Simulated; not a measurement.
An input:

```yaml
crystal:
  lattice:
    - [2.4299874555, 0.0, 0.0]
    - [0.0, 2.4299874555, 0.0]
    - [0.0, 0.0, 2.4299874555]
  atoms:
    - { symbol: Cu, position: [0.0, 0.0, 0.0] }
hamiltonian:
  xc: revpbe
  pseudopotentials:
    kind: paw
    paw:
      Cu: "pseudopotentials/Cu.paw"
basis:
  ecutwfc: 420
  fft_grid_basis: typed
kpoints:
  mp_grid: { grid: [21, 21, 21], shift: [0, 0, 0] }
magnetization:
  spin_polarized: false
scf:
  occupations: { method: fermi_dirac, width: 0.1 }
```

and its output:

```
Engine: dft, aarch64-unknown-linux-gnu
Pseudopotentials: kind: paw
Pseudopotential: Cu, paw, valence charge 19, recommended cutoff 420 eV (normal) 
Functional definition: revPBE
  parameter kappa = 1.245
  parameter beta = 0.06672455060314922
  exchange = pbe_x(kappa = kappa, mu = beta*pi^2/3)
  correlation = pbe_c(beta = beta)
Crystal: 1 atoms, lattice volume = 14.349 Å³
Basis set: ecut = 420 eV, 257 PW (Γ)
Bands: 14, of which v1, the nominal top of the filled ones, is band 10 counted from 1 (9 counted from 0)
Symmetry: 48 space group operations
Space group: Pm-3m (ITA 221), of the structure as read, at distance tolerance 2.4e-5 Å
k-points: 286 of 9261
Non-local potential: Cu, projectors of the file, l = 0: 3, l = 1: 2, l = 2: 3, l = 3: 1
PAW form: soft (Blöchl's): semilocal exchange-correlation on the pseudo side does not see the compensation charge
PAW frozen core: Cu, regenerated for the run's functional, and the local potential with it (the file was generated under x = pbe(κ = 0.804, μ = 0.2195149727645171), c = pbe(β = 0.06672455060314922))
PAW one-centre angular grid: Cu, 590 points (default); XC on 64 Gauss nodes
Initial density: superposition of atomic densities (neutral atoms: chi_scale 0, normalization atom), corrected by the library's trained network
Initial wavefunctions: pseudopotential atomic-orbital guess
Functional: x = revpbe(κ = 1.245, μ = 0.2195149727645171), c = pbe(β = 0.06672455060314922)
SCF iter   1: F=—  HF=-6628.426387 eV  |F-HF|=—  |Δ(HF+E_count)|=         —  Δρ=8.62e-3  dr2=5.58e-3  ethr=1.77e-3  ⟨swp⟩=5.6  Hψ=20066  notcnv=0
SCF iter   2: F=—  HF=-6628.425555 eV  |F-HF|=—  |Δ(HF+E_count)|=   8.32e-4  Δρ=2.49e-3  dr2=5.11e-4  ethr=2.93e-5  ⟨swp⟩=1.2  Hψ=6566  notcnv=0
SCF iter   3: F=—  HF=-6628.425517 eV  |F-HF|=—  |Δ(HF+E_count)|=   3.85e-5  Δρ=7.12e-4  dr2=4.09e-5  ethr=2.69e-6  ⟨swp⟩=1.0  Hψ=3954  notcnv=0
SCF iter   4: F=—  HF=-6628.425518 eV  |F-HF|=—  |Δ(HF+E_count)|=   1.13e-6  Δρ=4.34e-5  dr2=1.58e-7  ethr=2.15e-7  ⟨swp⟩=1.7  Hψ=4296  notcnv=0
iter 5 did not close the SCF: its close was put off for the readings that it lacked (scf_convergence_deferred on its scf_iter line)
SCF iter   5: F=-6628.425518 eV  HF=-6628.425518 eV  |F-HF|=3.39e-10  |Δ(HF+E_count)|=   4.19e-7  Δρ=3.51e-6  dr2=1.34e-9  ethr=8.29e-10  ⟨swp⟩=2.0  Hψ=5762  notcnv=0
SCF iter   6: F=-6628.425518 eV  HF=-6628.425518 eV  |F-HF|=5.46e-12  |Δ(HF+E_count)|=  6.46e-10  Δρ=3.78e-7  dr2=7.73e-12  ethr=7.07e-12  ⟨swp⟩=1.2  Hψ=11353  notcnv=0
SCF 1 converged in 6 iterations: F = -6628.425518 eV  dr2 = 7.73e-12
SCF converged after 6 iterations
Free energy (F): -6628.425518 eV
Harris-Foulkes:  -6628.425518 eV  (|F-HF|=5.46e-12)
Internal energy: -6628.416304 eV  (E = F + TS)
E sigma→0 (E₀):  -6628.420911 eV
Entropy (-TS):   -0.009214 eV (-9.214 meV/atom)
Fermi energy:    12.915213 eV
--- Per-component energies (eV) ---
  E_band       = -423.315713
  E_kinetic    = 299.344401
  E_local      = -4510.782362  (includes V_loc(G=0)·N_el)
  E_nonlocal   = 392.829585
  E_hartree    = 1983.227671
  E_xc         = -88.436911
  E_vxc        = -113.897656  (∫ρ·V_xc dr)
  E_paw        = -1669.770707  (= ΣΔE_a)
  E_vpaw       = -457.265214  (= ΣTr[D̂ρ^β])
  E_aug_tail   = 0.000374  (compensation charges beyond the density's cutoff)
  E_ewald      = -3034.798402
  E_core_change = -0.029953  (= ΣΔE_core)
  E_smearing   = -0.009214  (= −TS)
  E_closure    = -0.000000  (closes the sum)
  Σ components = -6628.425518   (vs F -6628.425518, Δ=0.00e0)
```

Time and hardware: the run behind this took 1.6 s of wall time on 2 threads (processor not recorded). The program was a development build.
